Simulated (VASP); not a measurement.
Here is a VASP 6.6.1 calculation.

INCAR

```
SYSTEM = ZnSnN2
ALGO = Normal
EDIFF = 1E-6
EDIFFG = -0.01
ENCUT = 520
GGA = PE
IBRION = 2
ISIF = 3
ISMEAR = 0
KPAR = 4
LASPH = .True.
LCHARG = .False.
LREAL = .False.
LWAVE = .False.
NELM = 120
NSW = 90
PREC = Accurate
SIGMA = 0.1
```

Contents of KPOINTS:

```
k-points
0
Gamma
  12 12 6
  0 0 0
```

File POSCAR:

```
ZnSnN2
1.0
    3.2667429400      0.0000000000      0.0000000000
   -1.6333714700      2.8290823700      0.0000000000
    0.0000000000      0.0000000000      5.4550000000
Zn Sn N
1 1 2
Direct
    0.0000000000      0.0000000000      0.4164986300
    0.3333333300      0.6666666700      0.9593033900
    0.6666666700      0.3333333300      0.2161319900
    0.0000000000      0.0000000000      0.7741521500
```

Potentials or basis: VASP PAW PBE potentials, release 64 (Zn, Sn_d, N).

Run with:

```bash
$ cat potpaw_PBE.64/Zn/POTCAR potpaw_PBE.64/Sn_d/POTCAR potpaw_PBE.64/N/POTCAR > POTCAR
$ mpirun -np 4 vasp_std > vasp.out
```

Q: What does it give for the relaxed cell?

A: a = 3.272 Å, b = 3.272 Å, c = 5.449 Å, α = 90.00°, β = 90.00°, γ = 120.00°.

Q: Predict the space group after relaxing (to 0.05 Å).

A: P3m1 (No. 156).

Q: What does it give for the relaxed volume?

A: 12.63 Å³/atom.

Forces on the atoms (eV/Å):
```
Zn   0.000  0.000  0.005
Sn   0.000  0.000 -0.007
N    0.000  0.000  0.002
N    0.000  0.000 -0.001
```

The PBE cell relaxation behind this (4 atoms in its input) took 49 s of wall time on 4 MPI ranks of Intel Xeon Platinum 8559C (Emerald Rapids). The host was shared with other jobs.
